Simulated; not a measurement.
Theory: DFT PBE, scalar-relativistic, plane waves, PAW. All cells share a 420 eV cutoff and Γ-centred k meshes spaced at most about 0.3 Å⁻¹ (about 0.25 or finer for metals, 2π included). Spin is collinear.

Temperature and zero-point effects are left out.

Compare these two cells of Zr₂Br₃Cl, each relaxed at this level.

A. (parallel moments up to 0.9 μB)

```
CELL_PARAMETERS angstrom
6.47370 0.00000 0.00000
-3.23685 5.60639 0.00000
0.00000 0.00000 4.28674
ATOMIC_POSITIONS crystal
Zr 0.33333 0.66667 0.00000
Zr 0.66667 0.33333 0.00000
Br 0.50000 0.00000 0.50000
Br 0.50000 0.50000 0.50000
Br 0.00000 0.50000 0.50000
Cl 0.00000 0.00000 0.00000
```

B. (parallel moments up to 0.8 μB)

```
CELL_PARAMETERS angstrom
4.56601 0.00000 0.00000
-2.28300 3.95428 0.00000
0.00000 0.00000 9.51696
ATOMIC_POSITIONS crystal
Zr 0.33333 0.66667 0.00000
Zr 0.66667 0.33333 0.50000
Br 0.66667 0.33333 0.78343
Br 0.66667 0.33333 0.21657
Br 0.33333 0.66667 0.50000
Cl 0.00000 0.00000 0.00000
```

Question: Which is lower in energy, and by how much?

Answer: B is lower, by 166 meV/atom. A has space group P6/mmm (No. 191), 25.9 Å³/atom and no gap on its mesh; B has space group P-6m2 (No. 187), 28.6 Å³/atom and no gap. Counting Br or Cl atoms around Zr (for each partner element, those within 1.25 times its shortest distance or 1.15 times the sum of covalent radii, where it is the nearest in units of that sum or under 1.3; a plus sign parts groups by distance over the sum of covalent radii; a slash parts the counts of unlike sites), A has Zr 6 and B has Zr 5/3+6. The lower one is the more open, so pressure narrows the difference. Both come from invented guesses.

Another magnetic order may lie lower. Cells relaxed within their symmetry can be saddle points.
